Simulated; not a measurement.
Consider a crystal of Ti2C in space group I4_1/amd (No. 141), with Ti on 8e; C on 4a. The guess for Ti2C was proposed by analogy with related compounds.

Computed with an electronic-structure code, DFT PBE, scalar-relativistic, plane waves, PAW. Cutoff 420 eV, Γ-centred mesh, Gaussian smearing, no spin polarisation.

Energies over the elements count from the elements' standard structures at the same level, with no fitted energy shifts.

Question: Predict the relaxed structure.

Answer:

Space group I4_1/amd:1 (No. 141). a = 4.251 Å, b = 4.251 Å, c = 8.910 Å, α = 90.00°, β = 90.00°, γ = 90.00°
| atom | site | symmetry | x | y | z |
| --- | --- | --- | --- | --- | --- |
| Ti | 8e | 2mm. | 0.0000 | 0.5000 | 0.0142 |
| C | 4a | -4m2 | 0.0000 | 0.5000 | 0.2500 |

It has the anti-anatase type. Around Ti lie 3 C at 2.10–2.13 Å, 10 Ti at 2.90–3.08 Å and 2 Ti at 3.27 Å; around C lie 6 Ti at 2.10–2.13 Å. Another local minimum with the same sites may exist.

Question: And its energy and gap?

Answer: The energy over the elements is −0.61 eV/atom and the gap on the 10×10×10 mesh of the 6-atom cell is 0 eV (a metal).

The last run used Gaussian smearing of 0.10 eV. The reference form of C is held partly by dispersion forces, which this level lacks. A structure relaxed within its symmetry needn't be a true minimum. Another cell of the same search, in Fd-3m, lies 56 meV/atom lower, so this cell isn't the stable form at this level.

Wall time of the runs, where recorded: PBE single point (6 atoms), 47 s; PBE cell relaxation (3 runs, 6 to 12 atoms), 35 s to 2.6 min each. They ran on one thread of AMD EPYC (Zen 3). Launch command: `dft run input.yaml --threads 1 --pin off --max-ram 2560MiB --backend cpu --events-out ev --progress --plain --runs-dir out`. Each time covers all that its run computed. The hosts were shared, so the times are rough. The program was a development build.
